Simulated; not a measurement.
**Spin–orbit splittings in LuBi**

```
CELL_PARAMETERS angstrom
0.00000 3.11766 3.11766
3.11766 0.00000 3.11766
3.11766 3.11766 0.00000
ATOMIC_POSITIONS crystal
Lu 0.00000 0.00000 0.00000
Bi 0.50000 0.50000 0.50000
```

Atoms are numbered in the order listed.

The structure comes from a relaxation in the same program, started in the rocksalt type, and has space group Fm-3m. Whether it is a known phase or the ground state wasn't checked.

Levels of theory: DFT, PBE, all-electron LAPW, scalar-relativistic; DFT, PBE, all-electron LAPW, Dirac equation with spin-orbit coupling.

The runs use a Γ-centred 10×10×10 k mesh, Fermi–Dirac smearing of 0.08 eV, basis error target 0.5 meV/atom, no spin polarisation.

Levels between -4 and 3 eV, each run counted from its own valence-band top where it has a gap, else its Fermi level. Scalar levels are listed once for both spins; with the coupling every spinor state is counted. Levels near the edges of the range can cross them.

At Γ (0.000, 0.000, 0.000) the scalar-relativistic levels are 0.78 (×3), 1.11 (×3), 1.81, 1.87 (×2). What are they with spin–orbit coupling?

-1.08 (×2), 0.97 (×4), 1.20 (×2), 1.51 (×4), 1.82 (×2), 1.84 (×4).

At W (0.500, 0.250, 0.750) the scalar-relativistic levels are -2.80 (×2), -2.77, 2.08, 2.27 (×2). What are they with spin–orbit coupling?

-3.62 (×2), -2.67 (×2), -2.48 (×2), 1.85 (×2), 2.25 (×2), 2.32 (×2).

At X (0.500, 0.000, 0.500) the scalar-relativistic levels are -3.41, -1.02 (×2), -0.43, 1.21, 2.68. What are they with spin–orbit coupling?

-3.67 (×2), -1.78 (×2), -0.48 (×2), -0.45 (×2), 1.18 (×2), 2.62 (×2).

Run times: of two timed runs behind this (inputs of 2 atoms), the shorter took 47 s of wall time and the longer 3.5 min, on one thread of Intel Xeon Platinum 8259CL (Skylake/Cascade Lake), where recorded. Some hosts were shared, and the program was a development build.
